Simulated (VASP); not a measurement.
# MoS₂: electric field gradients, 5 variants

MoS₂, R3m (no. 160), 3 atoms in the cell. PBE, electric field gradients; PAW potentials Mo_sv, S (PBE set).

| Cell | Vzz of S (V/Å²) | Vzz of Mo (V/Å²) | Time (s) |
|---|---|---|---|
| as given | -56.99 | -83.11 | 54 |
| last atom moved along z (Å) = 0.01 | -58.54 | -84.39 | 55 |
| last atom moved along z (Å) = 0.02 | -60.07 | -85.67 | 54 |
| last atom moved along z (Å) = 0.05 | -64.50 | -89.48 | 54 |
| last atom moved along z (Å) = 0.1 | -71.33 | -95.69 | 55 |

Limits: The S sites differ; the column shows the moved one.

## Input of the first row

INCAR:
```
SYSTEM = MoS2
  ALGO = Normal
  EDIFF = 1E-7
  ENCUT = 400
  GGA = PE
  ISMEAR = 0
  KPAR = 2
  LASPH = .True.
  LCHARG = .False.
  LEFG = .True.
  LREAL = .False.
  LWAVE = .False.
  NELM = 120
  PREC = Accurate
  QUAD_EFG = -22 -67.8
  SIGMA = 0.02
```

KPOINTS:
```
k-points
0
Gamma
  9 9 9
```

POSCAR:
```
MoS2
1.0
    1.5800000000      0.9122134253      6.1500000000
   -1.5800000000      0.9122134253      6.1500000000
    0.0000000000     -1.8244268506      6.1500000000
Mo S
1 2
Direct
    0.0000000000      0.0000000000      0.0000000000
    0.4170000000      0.4170000000      0.4170000000
    0.2500000000      0.2500000000      0.2500000000
```

Commands:
```
cat potpaw_PBE.64/Mo_sv/POTCAR potpaw_PBE.64/S/POTCAR > POTCAR
mpirun -np 2 vasp_std > vasp.out
```

VASP 6.6.1 took 54 s on 2 cores (Intel Xeon 6975P-C (Granite Rapids)), a shared host.
